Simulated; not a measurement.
A crystal relaxed with r2SCAN in a PAW code has space group Fm-3m (No. 225) and a = 7.462 Å.

| atom | site | x | y | z |
| --- | --- | --- | --- | --- |
| Na | 8c | 0.2500 | 0.7500 | 0.7500 |
| Na | 4b | 0.5000 | 0.0000 | 0.0000 |
| Xx | 4a | 0.0000 | 0.0000 | 0.0000 |

With r2SCAN the gap is 1.14 eV and direct, at Γ. With HSE06 the gap is 1.09 eV and direct, at Γ. PBE gives a direct gap of 0.50 eV at Γ. Meshes: r2SCAN 6×6×6, HSE06 4×4×4, PBE 6×6×6. r2SCAN's ε∞ is 8.0 in all directions.

Q: Which element is Xx?
A. Sb
B. Bi
C. As
D. V

A: A. Xx is Sb: Na3Sb (BiF3 type). Around Na lie 4 Na at 3.23 Å and 4 Sb at 3.23 Å; around Na lie 8 Na at 3.23 Å and 6 Sb at 3.73 Å; around Sb lie 14 Na at 3.23–3.73 Å.

The cell comes from a prototype generator: it can be a known phase or a hypothetical one. Spin polarisation is off.

Spin-orbit coupling is left out, which matters wherever the heavy atoms make up the band edges.

The meshes of the hybrids are coarse, so their gaps aren't converged to the digits shown.

Time and hardware: 8 timed runs behind this (inputs of 4 atoms) took 2 s to 2.8 min of wall time each (median 10 s), on 2 threads of Arm Neoverse V1. Of these: PBE band structure, 3.2 s; HSE06 single point, 55 s. The times give a sense of scale, and aren't a controlled comparison. The hosts were shared, and the program was a development build.
